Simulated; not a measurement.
## Formation energy of LuSe in the rocksalt structure

Level of theory: DFT, PBE with spin–orbit coupling, two-component spinors; plane waves to 420 eV with PAW datasets, Γ-centred 10×10×10 mesh, 0.05 eV Gaussian smearing; PAW files: the program's generated set soft_2.

The start was a prototype's sites filled with these elements; the Crystallography Open Database holds the compound in this structure.

Symmetry: Fm-3m, No. 225, cubic system. Conventional cell: a = 5.635 Å, b = 5.635 Å, c = 5.635 Å, α = 90.00°, β = 90.00°, γ = 90.00°. Lu (site symmetry m-3m) is surrounded by 6 Se at 2.82 Å. Se (site symmetry m-3m) is surrounded by 6 Lu at 2.82 Å. (Shells end 15 % past the nearest neighbour.)

The elements were computed in their standard states with the same datasets, cutoff and functional. Absolute energies hang on the potentials; compare differences alone.

Energy of the relaxed cell (2 atoms, smearing extrapolated to zero): -20221.846 eV. Elements, in eV/atom: Lu -14749.571, Se -5469.247.

Q: What is the formation energy?

A: [-20221.846 − (1 × -14749.571 + 1 × -5469.247)] / 2 = -1.51 eV/atom, or -146 kJ per mole of atoms.

The value is for 0 K, without zero-point energy. Uncorrected semilocal values for oxides, chalcogenides and halides often miss by tenths of an eV an atom. A negative value shows stability against the elements alone, not against other compounds or structures.

The calculation's cell holds 41 valence electrons, an odd number. Without magnetic order each Kramers pair of bands takes two, so one stays part-filled and the crystal must be a metal. (Only strong correlation, outside this picture, could make a Mott insulator of it.) A formal count (Lu³⁺, Se²⁻) leaves 1 electron a formula unit beyond the anions' closed shells. It goes into the bands above the anion p states, which fits the metal found.

A run of the calculation behind this (2 atoms in its input, 2 SCF iterations) took 69 s of wall time on 4 threads of AMD EPYC (Zen 3), with a peak memory of 0.86 GiB. The command was `dft run input.yaml --threads 4 --pin off --max-ram 8192MiB --backend cpu --events-out ev --progress --plain --runs-dir out`. The host was shared, and the program was a development build.
